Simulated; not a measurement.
## Thermal properties of Mo₃WSe₈ from its phonons

Computed with DFT PBE, scalar-relativistic, plane waves, PAW. Settings: 420 eV plane-wave cutoff, Γ-centred 12×12×1 mesh, fixed occupations. No spin polarisation. Phonons by linear response, acoustic sum rule imposed.

Relaxed structure:
```cif
data_structure
_symmetry_space_group_name_H-M 'P-6m2'
_symmetry_Int_Tables_number 187
_cell_length_a 3.3206
_cell_length_b 3.3206
_cell_length_c 30.3477
_cell_angle_alpha 90.000
_cell_angle_beta 90.000
_cell_angle_gamma 120.000
_cell_volume 289.80
loop_
_atom_site_label
_atom_site_type_symbol
_atom_site_symmetry_multiplicity
_atom_site_Wyckoff_symbol
_atom_site_fract_x
_atom_site_fract_y
_atom_site_fract_z
_atom_site_occupancy
Mo1 Mo 1 d 0.33333 0.66667 0.50000 1
Mo2 Mo 2 i 0.66667 0.33333 0.74950 1
W1 W 1 c 0.33333 0.66667 0.00000 1
Se1 Se 2 h 0.33333 0.66667 0.69451 1
Se2 Se 2 h 0.33333 0.66667 0.19551 1
Se3 Se 2 i 0.66667 0.33333 0.44501 1
Se4 Se 2 i 0.66667 0.33333 0.94470 1
```

The structure comes from a generated guess, relaxed at this level; another structure or a mixture of phases may lie lower. Spin–orbit coupling is left out, which matters for heavy elements. The q mesh is coarse, so values between its points are rough. Modes under 40 cm⁻¹ are poorly fixed. No dispersion correction is applied, so modes and constants that involve weak contacts between layers, chains or molecules come out too soft.

Force constants from linear response on a 3×3×1 q mesh, interpolated to a fine mesh.

Phonon density of states, in bins of 5 cm⁻¹:
```csv
bin centre (cm⁻¹),share of modes (%)
2.5,0.0
7.5,0.1
12.5,0.2
17.5,0.2
22.5,0.3
27.5,0.3
32.5,0.4
37.5,0.4
42.5,0.5
47.5,0.5
52.5,0.6
57.5,0.6
62.5,0.7
67.5,0.8
72.5,0.8
77.5,0.9
82.5,1.0
87.5,1.2
92.5,1.4
97.5,2.1
102.5,2.0
107.5,2.1
112.5,2.2
117.5,2.6
122.5,3.1
127.5,1.8
132.5,0.8
137.5,0.5
142.5,1.0
147.5,2.2
152.5,1.9
157.5,0.0
162.5,0.8
167.5,1.6
172.5,2.1
177.5,2.8
182.5,2.3
187.5,2.8
192.5,2.8
197.5,5.5
202.5,2.7
207.5,4.9
212.5,2.3
217.5,1.3
222.5,0.7
227.5,0.5
232.5,1.0
237.5,1.9
242.5,0.6
247.5,1.0
252.5,2.0
257.5,1.3
262.5,0.2
267.5,0.6
272.5,4.4
277.5,3.8
282.5,5.6
287.5,5.2
292.5,1.8
297.5,0.9
302.5,0.7
307.5,0.5
312.5,0.5
317.5,0.4
322.5,0.4
327.5,0.3
332.5,0.3
337.5,0.3
342.5,0.1
```

(1) How much zero-point energy does an atom carry?

(2) How large are the vibrational entropy and heat capacity at 300 K?

(3) Tabulate them against temperature.

Answers

(1) 35.7 meV.

(2) S = 3.68 k_B and C_V = 2.77 k_B per atom, 92 % of the Dulong–Petit value.

(3)
```csv
T (K),F_vib (meV/atom),S (k_B/atom),C_V (k_B/atom)
100,32.2,1.12,1.67
200,15.8,2.61,2.52
300,-11.5,3.68,2.77
400,-46.9,4.50,2.87
500,-88.5,5.14,2.91
600,-135.2,5.68,2.94
700,-186.1,6.13,2.96
800,-240.7,6.53,2.97
900,-298.4,6.87,2.97
1000,-359.1,7.19,2.98
```

Cost: the PBE phonon run behind this took 24 min (wall time) on 4 threads of AMD EPYC 9R45 (Zen 5), with a peak memory of 5.4 GiB. Command: `dft run input.yaml --threads 4 --pin off --max-ram 8192MiB --backend cpu --events-out ev --progress --plain --runs-dir out`. The host was shared, and the program was a development build.
